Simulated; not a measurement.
## Na-23 quadrupolar fingerprints

The numbers come from a DFT calculation (r2SCAN, plane waves and PAW, scalar-relativistic, 500 eV cutoff). Q(Na-23) = 104.0 mb, I = 3/2. The cells come from the COD and the Materials Project (computed, not necessarily observed phases), with the atoms relaxed (PBE, cell held). Forces reach 0.5 eV/Å in them. Spin–orbit coupling is left out, which moves gradients at and beside heavy atoms (W) by some per cent and at some sites by far more.

(1) Rank the structures by their largest Na-23 |C_Q|, smallest first.
A. Na3Ca3InP4, P6_3mc, 22 atoms in the cell run; Na site: 4 P at 2.79–3.24 Å
B. NaF, Fm-3m, 2 atoms in the cell run; Na site: 6 F at 2.32 Å
C. Na3WClO4, P4/nmm, 18 atoms in the cell run; Na sites: (1) 4 O at 2.35 Å, 2 Cl at 2.59–2.77 Å. (2) 4 O at 2.51 Å, 2 Cl at 2.79 Å.
D. Na2PdF6, P321, 27 atoms in the cell run; Na sites: (1) 6 F at 2.19–2.29 Å. (2) 6 F at 2.26–2.36 Å.

Results:

(1) B (0 MHz), D (0.802 MHz), C (1.41 MHz), A (3.21 MHz).

The crystals are a selection from a larger pool of database entries, not a random sample of it.

Cost: 4 timed runs behind this (inputs of 2 to 27 atoms) needed 5.2 s to 2 min of wall time each, on 1 to 2 threads of various Arm Neoverse processors. The hosts were shared with other jobs. The program was a development build.
